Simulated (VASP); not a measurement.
# TiO₂: forms and broadenings of the independent-particle spectrum

TiO₂, R-3m (no. 166), 3 atoms in the cell. PBE, independent-particle dielectric function; PAW potentials Ti_sv, O (PBE set).

## Input

INCAR.step1:
```
SYSTEM = TiO2
PREC = Accurate
ENCUT = 460
ISMEAR = 0
SIGMA = 0.02
EDIFF = 1E-8
LASPH = .TRUE.
KPAR = 4
LWAVE = .FALSE.
LCHARG = .FALSE.
LEPSILON = .TRUE.
```

INCAR.step2, as INCAR.step1 but for:
```
- LWAVE = .FALSE.
- LEPSILON = .TRUE.
+ LWAVE = .TRUE.
+ NBANDS = 52
```

INCAR.step3:
```
SYSTEM = TiO2
PREC = Accurate
ENCUT = 460
ISMEAR = 0
SIGMA = 0.02
EDIFF = 1E-7
LASPH = .TRUE.
KPAR = 4
LWAVE = .FALSE.
LCHARG = .FALSE.
LOPTICS = .TRUE.
NBANDS = 52
NEDOS = 2000
CSHIFT = 0.1
ALGO = None
NELM = 1
ISTART = 1
```

INCAR.step4, as INCAR.step3 but for:
```
+ LNABLA = .TRUE.
```

INCAR.step5, as INCAR.step4 but for:
```
- LNABLA = .TRUE.
+ LPEAD = .TRUE.
+ IPEAD = 2
```

INCAR.step6, as INCAR.step5 but for:
```
- IPEAD = 2
+ IPEAD = 3
```

INCAR.step7 changes the same tag again: IPEAD = 4.

INCAR.step8, as INCAR.step7 but for:
```
- CSHIFT = 0.1
- LPEAD = .TRUE.
- IPEAD = 4
+ CSHIFT = 0.01
```

INCAR.step9, as INCAR.step8 but for:
```
- CSHIFT = 0.01
+ CSHIFT = 0.5
```

INCAR.step10 changes the same tag again: CSHIFT = 0.05.

INCAR.step11, as INCAR.step10 but for:
```
- ISMEAR = 0
- CSHIFT = 0.05
+ ISMEAR = -5
+ CSHIFT = 0.1
```

INCAR.step12, as INCAR.step11 but for:
```
- ISMEAR = -5
- SIGMA = 0.02
+ ISMEAR = 0
+ SIGMA = 0.2
```

INCAR.step13, as INCAR.step12 but for:
```
- SIGMA = 0.2
+ SIGMA = 0.02
+ OMEGAMAX = 12
```

INCAR.step14, as INCAR.step13 but for:
```
- OMEGAMAX = 12
+ OMEGAMAX = 60
```

KPOINTS:
```
k-points
0
Gamma
  8 8 8
```

POSCAR:
```
TiO2
1.0
    1.4973312015      0.8644845722      6.9815443949
   -1.4973312015      0.8644845722      6.9815443949
    0.0000000000     -1.7289691445      6.9815443949
Ti O
1 2
Direct
    0.0000000000      0.0000000000      0.0000000000
    0.3795330000      0.3795330000      0.3795330000
    0.6204670000      0.6204670000      0.6204670000
```

Commands (each step's output is kept before the next begins):
```
cat potpaw_PBE.64/Ti_sv/POTCAR potpaw_PBE.64/O/POTCAR > POTCAR
cp INCAR.step1 INCAR
mpirun -np 4 vasp_std > vasp.out
rm WAVECAR CHG
cp INCAR.step2 INCAR
mpirun -np 4 vasp_std > vasp.out
cp INCAR.step3 INCAR
mpirun -np 4 vasp_std > vasp.out
cp INCAR.step4 INCAR
mpirun -np 4 vasp_std > vasp.out
cp INCAR.step5 INCAR
mpirun -np 4 vasp_std > vasp.out
cp INCAR.step6 INCAR
mpirun -np 4 vasp_std > vasp.out
cp INCAR.step7 INCAR
mpirun -np 4 vasp_std > vasp.out
cp INCAR.step8 INCAR
mpirun -np 4 vasp_std > vasp.out
cp INCAR.step9 INCAR
mpirun -np 4 vasp_std > vasp.out
cp INCAR.step10 INCAR
mpirun -np 4 vasp_std > vasp.out
cp INCAR.step11 INCAR
mpirun -np 4 vasp_std > vasp.out
cp INCAR.step12 INCAR
mpirun -np 4 vasp_std > vasp.out
cp INCAR.step13 INCAR
mpirun -np 4 vasp_std > vasp.out
cp INCAR.step14 INCAR
mpirun -np 4 vasp_std > vasp.out
```

## Result

- Direct gap on the mesh (eV): 2.85
- Gap on the mesh (eV): 2.68
- Bands: 52

One ground state, settings moved in the last step alone:

| Settings | ε at zero frequency | Mean energy of the absorption, weighted by Im ε (eV) | Time (s) |
|---|---|---|---|
| longitudinal form, CSHIFT 0.1 | 4.53 | 8.10 | 11 |
| transversal form (LNABLA) | 3.95 | 8.40 | 10 |
| finite differences (LPEAD), order 2 | 4.51 | 8.13 | 54 |
| finite differences (LPEAD), order 3 | 4.52 | 8.12 | 74 |
| finite differences (LPEAD), order 4 | 4.52 | 8.11 | 87 |
| CSHIFT 0.5 | 4.50 | 8.21 | 12 |
| tetrahedron method | 4.71 | 8.02 | 10 |
| SIGMA 0.2 | 4.53 | 8.10 | 10 |
| OMEGAMAX 12, which cuts the spectrum short | 4.06 | – | 9 |
| OMEGAMAX 60 | 4.53 | 8.10 | 10 |

The mean energy covers the spectrum up to 20 eV.

On the same mesh, density-functional perturbation theory with local fields gives ε = 4.02.

Limits: The 8×8×8 mesh is coarse for a spectrum: peaks stand apart that a denser mesh merges; ε and the spectrum are means over the tensor's diagonal, which can differ by direction here.

VASP 6.6.1 took 2094 s on 4 cores (Intel Xeon Platinum 8259CL @ 2.50GHz (Skylake/Cascade Lake)), a shared host.
